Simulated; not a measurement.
All numbers below come from an electronic-structure code, DFT PBE, scalar-relativistic, plane waves, PAW. Settings: cutoff 420 eV, Γ-centred meshes spaced at most about 0.3 Å⁻¹, and about 0.25 Å⁻¹ or finer for metals (2π included), Gaussian smearing. No spin polarisation.

These are static total energies at zero pressure.

Problem. Order these relaxed structures of B3N2 by energy, lowest first, with the energy over the lowest of them.
1.

```xyz
5
Lattice="3.3362 0.0000 0.0000 -1.6681 2.8892 0.0000 0.0000 0.0000 9.2019" Properties=species:S:1:pos:R:3 pbc="T T T"
B     1.6681    0.0000    0.0000
B    -0.8340    1.4446    0.0000
B     0.8340    1.4446    0.0000
N     0.0000    0.0000    4.0500
N     0.0000    0.0000    5.1519
```

2.

```xyz
5
Lattice="3.4474 0.0000 0.0000 -1.7237 2.9855 0.0000 0.0000 0.0000 4.2877" Properties=species:S:1:pos:R:3 pbc="T T T"
B     1.1530    0.0000    0.0000
B    -0.5765    0.9985    0.0000
B     1.1472    1.9870    0.0000
N     0.0000    0.0000    3.2502
N     0.0000    0.0000    1.0376
```

Solution. 1 (0 meV/atom), 2 (23 meV/atom). Forms: cell 1 P6/mmm; cell 2 P-62m. Counting N atoms around B (those within 1.25 times the shortest such distance or 1.15 times the sum of covalent radii, 1.27 where that leaves under three; a plus sign parts nearer from farther groups; the shortest distance is added where it exceeds 1.18 times the sum of covalent radii): cell 1 has B 4+8 from 4.4 Å; cell 2 has B 2. Cell 1 holds B–B nets (shortest 1.67 Å) and N–N pairs as short as in free N₂ molecules (shortest 1.10 Å); cell 2 holds B–B nets (shortest 1.99 Å). Both come from invented guesses. Shaken at random and relaxed again, cell 2 came back. The lowest form computed isn't among them: it has space group P-3m1 (No. 164), 13.2 Å³/atom and lies 0.87 eV/atom below the best shown. Even the lowest of the cells shown lies +0.57 eV/atom against the elements.

For metals, differences of a few meV/atom aren't resolved. No dispersion correction is applied, so the spacing and binding between layers, chains or molecules are poorly described (P6/mmm, P-62m), and this can change margins and order among such cells. In P6/mmm, P-62m an odd number of electrons in the primitive cell allows no gap without spin; a larger cell or a magnetic state could open one. Cells without such a test can be saddle points. Some structure types and database cells were kept out of the candidates from the start, so a known form may be missing.
